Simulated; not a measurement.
Level of theory: DFT PBE, scalar-relativistic, plane waves, PAW. All cells share a 420 eV cutoff and Γ-centred k meshes spaced at most about 0.3 Å⁻¹ (about 0.25 or finer for metals, 2π included). No spin polarisation in the final relaxations.

All energies are static (0 K, no zero-point motion).

Two forms of GaBSb2 were relaxed alike.

1.

```cif
data_structure
_symmetry_space_group_name_H-M 'P-4m2'
_symmetry_Int_Tables_number 115
_cell_length_a 4.0197
_cell_length_b 4.0197
_cell_length_c 5.8682
_cell_angle_alpha 90.000
_cell_angle_beta 90.000
_cell_angle_gamma 90.000
_cell_volume 94.82
loop_
_atom_site_label
_atom_site_type_symbol
_atom_site_symmetry_multiplicity
_atom_site_Wyckoff_symbol
_atom_site_fract_x
_atom_site_fract_y
_atom_site_fract_z
_atom_site_occupancy
Ga1 Ga 1 a 0.00000 0.00000 0.00000 1
B1 B 1 c 0.50000 0.50000 0.50000 1
Sb1 Sb 2 g 0.50000 0.00000 0.71531 1
```

2.

```cif
data_structure
_symmetry_space_group_name_H-M 'R3m:H'
_symmetry_Int_Tables_number 160
_cell_length_a 4.0479
_cell_length_b 4.0479
_cell_length_c 20.2078
_cell_angle_alpha 90.000
_cell_angle_beta 90.000
_cell_angle_gamma 120.000
_cell_volume 286.76
loop_
_atom_site_label
_atom_site_type_symbol
_atom_site_symmetry_multiplicity
_atom_site_Wyckoff_symbol
_atom_site_fract_x
_atom_site_fract_y
_atom_site_fract_z
_atom_site_occupancy
Ga1 Ga 3 a 0.33333 0.66667 0.16537 1
B1 B 3 a 0.66667 0.33333 0.33225 1
Sb1 Sb 3 a 0.66667 0.33333 0.21879 1
Sb2 Sb 3 a 0.33333 0.66667 0.03359 1
```

Task: Which form is favoured at zero pressure, and by what margin per atom?

Result: Cell 1 is lower, by 25 meV/atom. Cell 1 has Ga and B ordered on zinc blende sites, space group P-4m2 (No. 115), 23.7 Å³/atom and no gap on its mesh; cell 2 has Ga and B ordered on zinc blende sites, space group R3m (No. 160), 23.9 Å³/atom and no gap. Even the lower one lies +0.26 eV/atom against the reference forms of the elements (uncorrected), so neither is stable at this level. In cell 1, Ga has 4 Sb at 2.61 Å; B has 4 Sb at 2.37 Å; Sb has 2 B at 2.37 Å and 2 Ga at 2.61 Å. In cell 2, Ga has 4 Sb at 2.57–2.66 Å; B is surrounded by 1 Sb at 2.29 Å and 3 Sb at 2.44 Å; Sb on its first site has 1 B at 2.29 Å and 3 Ga at 2.57 Å; 1 more site not described. Both come from invented guesses.

These runs have no spin–orbit coupling, which can matter for Sb. The zero gap of P-4m2, R3m may come from the functional, which often closes small gaps, or the cell may be a true semimetal. Cells relaxed within their symmetry can be saddle points.

Cost: of two of the runs behind this (PBE cell relaxation; inputs of 4 atoms), the shorter took 2.2 min of wall time and the longer 2.3 min, on one thread of Intel Xeon Platinum 8488C (Sapphire Rapids). Launch command: `dft run input.yaml --threads 1 --pin off --max-ram 2560MiB --backend cpu --events-out ev --progress --plain --runs-dir out`. The hosts were shared, and the program was a development build.
